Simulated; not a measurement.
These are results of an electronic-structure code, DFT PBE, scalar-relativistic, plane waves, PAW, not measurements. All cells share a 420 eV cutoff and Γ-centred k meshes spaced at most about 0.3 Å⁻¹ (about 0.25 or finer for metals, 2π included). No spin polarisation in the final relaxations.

These are static total energies at zero pressure. All come from trial cells, and lower structures may exist.

Question: Which of these relaxed structures of LaYO is the lowest in energy?
A. Space group P6_3/mmc (No. 194), hexagonal, a = 3.924 Å, c = 14.191 Å. La has 3 O at 2.27 Å, 6 La at 3.92 Å and 6 Y at 4.21 Å; around Y lie 6 Y at 3.92 Å, 6 La at 4.21 Å and 6 O at 4.21 Å; O has 3 La at 2.27 Å, 6 O at 3.92 Å and 6 Y at 4.21 Å.
B. Space group P4mm (No. 99), tetragonal, a = 3.344 Å, c = 8.398 Å. Around La lie 4 O at 2.41 Å, 4 La at 3.34 Å and 1 Y at 3.79 Å; Y is surrounded by 4 Y at 3.34 Å and 1 La at 3.79 Å; O is surrounded by 4 La at 2.41 Å.
C. Space group P-6m2 (No. 187), hexagonal, a = 3.733 Å, c = 7.091 Å. La is surrounded by 6 La at 3.73 Å, 6 O at 4.15 Å and 6 Y at 4.15 Å; Y has 3 O at 2.16 Å, 6 Y at 3.73 Å and 6 La at 4.15 Å; O has 3 Y at 2.16 Å, 6 O at 3.73 Å and 6 La at 4.15 Å.
D. Space group P4/nmm (No. 129), tetragonal, a = 3.738 Å, c = 9.699 Å. Around La lie 5 O at 2.57–2.65 Å, 8 La at 3.57–3.74 Å and 4 Y at 3.59 Å; around Y lie 1 O at 2.26 Å, 4 La at 3.59 Å and 8 Y at 3.60–3.74 Å; around O lie 1 Y at 2.26 Å and 5 La at 2.57–2.65 Å.

Answer: D. It has space group P4/nmm (No. 129); the next, C, with space group P-6m2 (No. 187), lies 241 meV/atom higher. Counting O atoms around La and Y (those within 1.25 times the shortest such distance or 1.15 times the sum of covalent radii; the shortest distance is added where it is long for a bond), the lowest has La 5, Y 1 and the next has La 6 from 4.1 Å, Y 3.

A magnetic state wasn't ruled out in cells without spin, among them P6_3/mmc. With atoms moved at random, P4/nmm came back. Other cells relaxed within their symmetry can be saddle points. Some structure types and database cells were kept out of the candidates from the start, so a known form may be missing.

Timing: 4 of the runs behind this (PBE cell relaxation; inputs of 3 to 6 atoms) needed 16 to 90 s of wall time each, on one thread of Intel Xeon Platinum 8559C (Emerald Rapids). Launch command: `dft run input.yaml --threads 1 --pin off --max-ram 2560MiB --backend cpu --events-out ev --progress --plain --runs-dir out`. The hosts were shared, so the times are rough. The program was a development build.
